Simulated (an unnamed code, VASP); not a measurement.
# One calculation of Ni, two programs

The input INCAR:

```
PREC = Accurate
ENCUT = 520
EDIFF = 1E-7
ISMEAR = -1
SIGMA = 0.1
LREAL = False
LASPH = True
NELM = 60
ALGO = Normal
ISIF = 2
LWAVE = False
LCHARG = True
GGA = CA
LELF = True
LVHAR = True
NBANDS = 17
```

The input KPOINTS:

```
Automatic mesh
0
Gamma
  12 12 12
```

File POSCAR:

```
Ni
1.0
    0.0000000000      2.5322910010      2.5322910010
    2.5322910010      0.0000000000      2.5322910010
    2.5322910010      2.5322910010      0.0000000000
Ni
2
Direct
    0.1250000000      0.1250000000      0.1250000000
    0.8750000000      0.8750000000      0.8750000000
```

Input for the unnamed code:

```yaml
crystal:
  lattice:
    - [0.0, 2.532291001, 2.532291001]
    - [2.532291001, 0.0, 2.532291001]
    - [2.532291001, 2.532291001, 0.0]
  atoms:
    - { symbol: Ni, position: [0.125, 0.125, 0.125] }
    - { symbol: Ni, position: [0.875, 0.875, 0.875] }
hamiltonian:
  xc: lda
  pseudopotentials:
    kind: paw
    paw:
      Ni: "pseudopotentials/Ni.paw"
basis:
  ecutwfc: 420
  fft_grid_basis: typed
kpoints:
  mp_grid: { grid: [12, 12, 12], shift: [0, 0, 0] }
magnetization:
  spin_polarized: false
scf:
  occupations: { method: fermi_dirac, width: 0.1 }
  lower_state_search: "off"
output:
  stress: true
```

Alike in both runs: task single point; functional LDA; k mesh 12 × 12 × 12; occupations fermi-dirac, width 0.1 eV; no spin polarisation.

|  | VASP | unnamed code |
| --- | --- | --- |
| version | VASP 6.6.1 | unnamed code |
| potentials or method | VASP PAW LDA potentials, release 64 (Ni) | plane waves (420 eV) with PAW, scalar-relativistic |
| plane-wave cutoff (eV) | 520 | 420 |
| valence electrons in the cell | 20 | 36 |

```tsv
	VASP	unnamed code	unnamed code less VASP
pressure (GPa)	-7.7	-7.7	-0.01
```

The two sets of potentials don't hold the same shells in valence. The unnamed code warned: «pseudo_functional_mismatch».

Caveats: the run has no spin polarisation. Spin polarisation is off, so any magnetic state and its effect on volume and gap are missing.

Run times:

- unnamed code: 0.97 s of wall time on 2 threads of an Intel Xeon 6975P-C (Granite Rapids), started by `dft run input.yaml --threads 2 --pin off --max-ram 5120MiB --backend cpu --events-out ev --progress --plain --runs-dir out`.

Each run was timed once on a host shared with other jobs, which can slow it. A run may also have computed things that aren't shown. The unnamed code was a development build.
